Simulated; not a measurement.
Al2InN3, ordered on the zincblende lattice (I-4m2) with 6 atoms a cell at its r2SCAN geometry, run in a plane-wave code at 2 levels of theory. No magnetic order. The prototype was imposed, so other structures may be more stable.

The PBE+SOC input:
```yaml
crystal:
  lattice:
    - [-1.6135571056, 1.6135571056, 6.8924447045]
    - [1.6135571056, -1.6135571056, 6.8924447045]
    - [1.6135571056, 1.6135571056, -6.8924447045]
  atoms:
    - { symbol: Al, position: [0.8252072103, 0.8252072103, 0.0] }
    - { symbol: "N", position: [0.25, 0.75, 0.5] }
    - { symbol: Al, position: [0.1747927897, 0.1747927897, 0.0] }
    - { symbol: "N", position: [0.6012458814, 0.1012458814, 0.5] }
    - { symbol: In, position: [0.5, 0.5, 0.0] }
    - { symbol: "N", position: [0.8987541186, 0.3987541186, 0.5] }
kpoints:
  mp_grid: { grid: [12, 12, 12] }
  band_path:
    path:
      - [0.0, 0.0, 0.0]
      - [0.0, 0.0, 0.5]
      - [0.25, 0.25, 0.25]
      - [0.0, 0.5, 0.0]
      - [0.5, 0.5, -0.5]
      - [0.2637013105, 0.7362986895, -0.2637013105]
      - [-0.2637013105, 0.2637013105, 0.2637013105]
      - [-0.027402621, 0.027402621, 0.5]
      - [0.5, 0.5, -0.027402621]
    npoints: 1
hamiltonian:
  xc: pbe
scf:
  occupations: { method: fixed }
  n_extra_bands: 10
magnetization:
  noncollinear: true
  spin_orbit: true
output:
  forces: true
  stress: true
  eigenvalues: true
```

Main results, then, where recorded, the levels near the gap in eV from the Fermi energy (columns number the bands from 0), one row a point of the path (Γ, X, P, N, M, S, S₀, R, G):
```
Crystal: 6 atoms, lattice volume = 71.780 Å³
Symmetry: 8 space group operations + 8 with time reversal
Magnetic group: BNS 119.316 (UNI 976)
```
```
Basis set: ecut = 420 eV, 1403 PW (Γ), FFT grids on a1+a3, a2+a3, a3
k-points: 163 of 1728 (time reversal used)
SCF converged after 9 iterations
Free energy (F): -7831.580479 eV
Fermi energy:    8.451176 eV
--- Forces (eV/Å), atoms counted from 1 ---
  atom   1  Al      0.00000      0.00000      0.00512
  atom   2  N       0.00000      0.00000      0.00000
  atom   3  Al      0.00000      0.00000    -0.00512
  atom   4  N       0.00000      0.00000      0.05914
  atom   5  In      0.00000      0.00000      0.00000
  atom   6  N       0.00000      0.00000    -0.05914
--- Stress (GPa, compression-positive) ---
        4.358617       0.000000       0.000000
        0.000000       4.358617       0.000000
        0.000000       0.000000       4.129136
  P = ⅓ Tr σ = 4.2821 GPa (42.821 kbar)
```
```tsv
band_24	band_25	band_26	band_27	band_28	band_29	band_30	band_31	band_32	band_33	band_34	band_35	band_36	band_37	band_38	band_39
-1.659	-1.659	-1.624	-1.624	-0.651	-0.651	-0.014	-0.014	0.000	0.000	1.756	1.756	4.265	4.265	4.724	4.724
-2.985	-2.985	-2.757	-2.757	-2.729	-2.729	-2.103	-2.103	-2.052	-2.052	2.966	2.966	4.696	4.696	5.115	5.115
-3.125	-3.044	-2.636	-2.635	-2.490	-2.376	-2.303	-2.301	-2.125	-2.109	3.429	3.526	3.630	3.666	5.806	5.810
-2.115	-2.115	-1.312	-1.312	-1.300	-1.300	-0.793	-0.793	-0.186	-0.186	4.575	4.575	5.096	5.096	7.017	7.017
-2.095	-2.095	-1.163	-1.163	-1.159	-1.159	-0.299	-0.299	-0.274	-0.274	3.250	3.250	3.434	3.434	4.762	4.762
-1.367	-1.366	-1.309	-1.276	-1.258	-1.258	-0.938	-0.936	-0.180	-0.179	4.556	4.562	4.942	4.963	7.027	7.036
-1.367	-1.366	-1.309	-1.276	-1.258	-1.258	-0.938	-0.936	-0.180	-0.179	4.556	4.562	4.942	4.963	7.027	7.036
-2.956	-2.917	-2.764	-2.762	-2.651	-2.647	-2.139	-2.122	-2.081	-2.075	3.025	3.036	4.699	4.705	5.140	5.140
-2.956	-2.917	-2.764	-2.762	-2.651	-2.647	-2.139	-2.122	-2.081	-2.075	3.025	3.036	4.699	4.705	5.140	5.140
```

With PBE+SOC the gap is 1.76 eV and direct, at Γ.

r2SCAN. Against the first input these blocks differ (the band path and keys that only write files left aside):
```yaml
hamiltonian:
  xc: r2scan
scf:
  occupations: { method: fixed }
  n_extra_bands: 5
```
(magnetization left out)

```
Basis set: ecut = 500 eV, 1841 PW (Γ), FFT grids on a1+a3, a2+a3, a3
k-points: 163 of 1728 (time reversal used)
SCF converged after 7 iterations
Free energy (F): -7853.331087 eV
Fermi energy:    8.211803 eV
--- Forces (eV/Å), atoms counted from 1 ---
  atom   1  Al      0.00000      0.00000    -0.00035
  atom   2  N       0.00000      0.00000      0.00000
  atom   3  Al      0.00000      0.00000      0.00035
  atom   4  N       0.00000      0.00000      0.00178
  atom   5  In      0.00000      0.00000      0.00000
  atom   6  N       0.00000      0.00000    -0.00178
--- Stress (GPa, compression-positive) ---
        0.008489       0.000000       0.000000
        0.000000       0.008489       0.000000
        0.000000       0.000000      -0.011592
  P = ⅓ Tr σ = 0.0018 GPa (0.018 kbar)
```
```tsv
band_12	band_13	band_14	band_15	band_16	band_17	band_18	band_19
-1.690	-1.690	-0.642	0.000	0.000	2.194	4.876	5.247
-2.985	-2.818	-2.752	-2.133	-2.112	3.474	5.187	5.717
-3.090	-2.699	-2.453	-2.340	-2.162	4.006	4.130	6.404
-2.136	-1.373	-1.339	-0.806	-0.173	5.109	5.634	7.719
-2.083	-1.207	-1.207	-0.278	-0.278	3.656	3.949	5.395
-1.419	-1.306	-1.305	-0.950	-0.167	5.081	5.509	7.714
-1.419	-1.306	-1.305	-0.950	-0.167	5.081	5.509	7.714
-2.939	-2.817	-2.676	-2.159	-2.138	3.538	5.194	5.744
-2.939	-2.817	-2.676	-2.159	-2.138	3.538	5.194	5.744
```

r2SCAN gives a direct gap of 2.19 eV at Γ. The mean stress is close to zero (0.00 GPa).

Totals of different functionals, or with and without spin-orbit coupling, can't be compared.

Only the levels marked +SOC include spin-orbit coupling.

Cost: 5 timed runs behind this (inputs of 6 atoms) took 39 s to 2.5 min of wall time each (median 95 s), on 4 threads of Intel Xeon at 2.5 GHz (Skylake/Cascade Lake). Of these: PBE band structure, 39 s; r2SCAN single point, 57 s; r2SCAN relaxation, 2.3 min; PBE relaxation, 2.5 min. Launch command: `dft run input.yaml --threads 4 --pin off --max-ram 6451MiB --backend cpu --events-out ev --progress --plain --runs-dir out`. This isn't a like-for-like benchmark. The hosts were shared, and the program was a development build.
